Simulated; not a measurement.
CdI2, CdCl2 type, relaxed with r2SCAN+rVV10. The symmetry is R-3m (No. 166, trigonal); a = 4.251 Å, c = 20.679 Å in the conventional setting, 35.95 Å³ an atom. Cd is surrounded by 6 I at 2.99 Å; I is surrounded by 3 Cd at 2.99 Å.

The questions ask for values computed with a PAW code on this geometry. No magnetic order. The prototype was imposed, so other structures may be more stable.

Task: What gap does LDA give, and where are the band edges?

Result: LDA gives an indirect gap of 1.87 eV, from k = (-0.005, 0.156, -0.161) to F; the least direct gap is 1.98 eV at F.

Task: Estimate the gap with PBE on 8×8×8.

Result: With PBE the valence top lies at Γ–S₀ (0.50 of the way from Γ) and the conduction bottom at F, 2.07 eV higher; the smallest vertical gap, at F, is 2.18 eV. The gap differs by +0.20 eV from LDA's.

Task: How does the gap change from LDA to PBE+SOC (8×8×8)?

Result: The PBE+SOC gap is indirect, 1.78 eV (T to F), below the direct gap of 1.88 eV at F. Spin-orbit coupling itself accounts for -0.30 eV. The gap differs by -0.09 eV from LDA's.

Task: How does the gap change from LDA to r2SCAN (8×8×8)?

Result: The r2SCAN gap is indirect, 2.50 eV (k = (-0.005, 0.156, -0.161) to F), below the direct gap of 2.62 eV at F. The gap differs by +0.63 eV from LDA's.

Task: What does G0W0@PBE with 321 empty bands, a screening cutoff of 120 eV and a 4×4×4 mesh give?

Result: 3.22 eV (the shift on the mesh added to PBE's least gap). Over the mesh points the PBE gap of 2.10 eV becomes a quasiparticle gap of 3.24 eV (T to F), a change of +1.14 eV. Renormalisation factors Z lie between 0.75 and 0.81. G0W0 here is at a finite number of bands, screening cutoff and k mesh, not at the basis limit.

Task: What do these levels agree on?

Result: Spin-orbit coupling moves the least or the direct gap by up to 0.30 eV, so it has to be included where a tenth of an eV counts. All these functionals give a gap of the same kind, indirect.

Only the levels marked +SOC include spin-orbit coupling.

Where an edge lies off the special points, it is a point of the mesh or the k point where a search put PBE's edge or least direct gap, reused for the other functionals, whose own edges may lie a little apart; PBE's own value is read along its path and can be a few hundredths of an eV high.

Coordinates of k points refer to the reciprocal vectors of the primitive cell of the runs.

With a shallow d shell on the cation, G0W0 converges slowly in bands and cutoff, so these values are in doubt.

Cost: 7 timed runs behind this (inputs of 3 atoms) needed 7.2 s to 7.2 min of wall time each (median 17 s), on 2 threads of Intel Xeon at 2.7 GHz. For example: LDA single point, 7.2 s; PBE band structure, 11 s; r2SCAN single point, 15 s; r2SCAN+rVV10 relaxation, 73 s. Launch command: `dft run input.yaml --threads 2 --pin off --max-ram 2211MiB --backend cpu --events-out ev --progress --plain --runs-dir out`. Each time covers all that its run computed. The hosts were shared, and the program was a development build.
